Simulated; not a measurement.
All numbers below come from DFT PBE, scalar-relativistic, plane waves, PAW. Settings: cutoff 420 eV, Γ-centred meshes spaced at most about 0.3 Å⁻¹, and about 0.25 Å⁻¹ or finer for metals (2π included), Gaussian smearing. No spin polarisation.

These are static total energies at zero pressure.

Two relaxed structures of CaYC4N4:

1.

```
CELL_PARAMETERS angstrom
6.84920 0.00000 0.00000
0.00000 6.84920 0.00000
0.00000 0.00000 6.84920
ATOMIC_POSITIONS crystal
Ca 0.50000 0.50000 0.50000
Y 0.00000 0.00000 0.00000
C 0.20320 0.20320 0.20320
C 0.20320 0.79680 0.79680
C 0.79680 0.20320 0.79680
C 0.79680 0.79680 0.20320
N 0.30227 0.30227 0.30227
N 0.30227 0.69773 0.69773
N 0.69773 0.30227 0.69773
N 0.69773 0.69773 0.30227
```

2.

```
CELL_PARAMETERS angstrom
6.85775 0.00000 0.00000
0.00000 6.85775 0.00000
0.00000 0.00000 6.85775
ATOMIC_POSITIONS crystal
Ca 0.00000 0.00000 0.00000
Y 0.50000 0.50000 0.50000
C 0.21004 0.21004 0.21004
C 0.21004 0.78996 0.78996
C 0.78996 0.21004 0.78996
C 0.78996 0.78996 0.21004
N 0.30941 0.30941 0.30941
N 0.30941 0.69059 0.69059
N 0.69059 0.30941 0.69059
N 0.69059 0.69059 0.30941
```

Question: Which placement of the atoms is lower in energy, and by how much?

Answer: Cell 1 is lower, by 10 meV/atom. The two share one framework of sites and differ in which element sits where. Cell 1 has space group P-43m (No. 215), 32.1 Å³/atom and no gap on its mesh; cell 2 has space group P-43m (No. 215), 32.3 Å³/atom and no gap. The shortest distance is 1.18 Å (C–N) in cell 1 and 1.18 Å (C–N) in cell 2. In cell 1, around Ca lie 4 N at 2.35 Å; Y has 4 C at 2.41 Å; around C lie 1 N at 1.18 Å and 1 Y at 2.41 Å; around N lie 1 C at 1.18 Å and 1 Ca at 2.35 Å. In cell 2, Ca has 4 C at 2.49 Å; Y has 4 N at 2.26 Å; C has 1 N at 1.18 Å and 1 Ca at 2.49 Å; around N lie 1 C at 1.18 Å and 1 Y at 2.26 Å. Both come from invented guesses.

For metals, differences of a few meV/atom aren't resolved. A magnetic state wasn't ruled out in cells without spin, among them P-43m at 32.1 Å³/atom, P-43m at 32.3 Å³/atom. Cells relaxed within their symmetry can be saddle points.
